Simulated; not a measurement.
LuP in the zincblende structure

Computed with an electronic-structure code (plane waves, PAW, 500 eV cutoff): r²SCAN, scalar-relativistic, no spin polarisation, 6×6×6 k-mesh, Gaussian smearing of 0.05 eV; PAW files: the program's generated set soft_2.

```yaml
crystal:
  lattice:
    - [0.00000, 3.06863, 3.06863]
    - [3.06863, 0.00000, 3.06863]
    - [3.06863, 3.06863, 0.00000]
  atoms:
    - { symbol: Lu, position: [0.00000, 0.00000, 0.00000] }
    - { symbol: P, position: [0.25000, 0.25000, 0.25000] }
```

This is a trial structure: such lanthanide and actinide compounds mostly take the rock-salt structure.

The cell above was scaled in volume, its shape and atoms being fixed by the lattice's symmetry. Energies are counted from the cell above.

The cell is relaxed to zero pressure at this level.

| V (Å³/atom) | ΔE (meV/atom) | P (GPa) | gap on the mesh (eV) |
| --- | --- | --- | --- |
| 27.74 | 9.7 | 2.8 | 1.92 |
| 28.32 | 2.4 | 1.3 | 1.95 |
| 28.90 | 0.0 | 0.0 | 1.98 |
| 29.47 | ? | ? | ? |
| 30.05 | 8.6 | -2.3 | 2.04 |
| 30.92 | 25.2 | -3.8 | 2.07 |

Problem. Fill in the withheld row.

Solution. ΔE (meV/atom): 2.2, P (GPa): -1.2, gap on the mesh (eV): 2.01.

Problem. What do the points give for the equilibrium volume, the bulk modulus and its pressure derivative (third-order Birch–Murnaghan)?

Solution. V0 = 28.89 Å³/atom, B0 = 63 GPa, B0′ = 3.7.

B0·V0 = 63.4 GPa × 28.89 Å³ = 11.43 eV/atom sets the scale: near the minimum ΔE ≈ ½ B0 V0 x², with x = V/V0 − 1, and a pressure of 0.6 GPa squeezes the volume by about 1 %. At the ends of the curve: x = −4.0 % predicts 9.1 meV/atom and the run gives 9.7; x = +7.0 % predicts 28.0 meV/atom and the run gives 25.2. Compression costs more and expansion less than the parabola says, since the crystal stiffens as it shrinks; B0′ measures that.

Kohn–Sham gaps of semilocal functionals lie under measured ones, often by a third or more. No spin–orbit coupling, a notable omission for heavy elements.

Timing: 6 of the runs behind this (r2SCAN single point; inputs of 2 atoms) took 1.3 to 13 s of wall time each (median 1.6 s), on 2 threads of AMD EPYC 9R45 (Zen 5). Launch command: `dft run input.yaml --threads 2 --pin off --max-ram 2662MiB --backend cpu --events-out ev --progress --plain --runs-dir out`. The hosts were shared, so the times are rough. The program was a development build.
